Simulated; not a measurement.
The calculation used an electronic-structure code, DFT PBE, scalar-relativistic, plane waves, PAW. All cells share a 420 eV cutoff and Γ-centred k meshes spaced at most about 0.3 Å⁻¹ (about 0.25 or finer for metals, 2π included). No spin polarisation in the final relaxations.

These are static total energies at zero pressure.

Two relaxed structures of Y3F:

1. Space group P6/mmm (No. 191), hexagonal, a = 6.267 Å, c = 3.362 Å. Around Y lie 2 F at 3.13 Å, 4 Y at 3.13 Å and 2 Y at 3.36 Å; around F lie 6 Y at 3.13 Å and 2 F at 3.36 Å.

2. Space group Pm-3m (No. 221), cubic, a = 4.818 Å. Around Y lie 4 F at 3.41 Å and 8 Y at 3.41 Å; F has 12 Y at 3.41 Å.

Problem. Which form is favoured at zero pressure, and by what margin per atom?

Solution. Cell 2 is lower, by 63 meV/atom. Cell 1 has space group P6/mmm (No. 191), 28.6 Å³/atom and no gap on its mesh; cell 2 has space group Pm-3m (No. 221), 28.0 Å³/atom and no gap. Counting Y atoms around F (those within 1.25 times the shortest such distance or 1.15 times the sum of covalent radii; the shortest distance is added where it is long for a bond), cell 1 has F 6 from 3.1 Å and cell 2 has F 12 from 3.4 Å. Both come from invented guesses.

A magnetic state wasn't ruled out in cells without spin, among them P6/mmm, Pm-3m. Cells relaxed within their symmetry can be saddle points.

Time and hardware: of two of the runs behind this (PBE cell relaxation; inputs of 4 atoms), the shorter took 27 s of wall time and the longer 45 s, on one thread of Intel Xeon Platinum 8375C (Ice Lake). Launch command: `dft run input.yaml --threads 1 --pin off --max-ram 2048MiB --backend cpu --events-out ev --progress --plain --runs-dir out`. The hosts were shared, so the times are rough. The program was a development build.
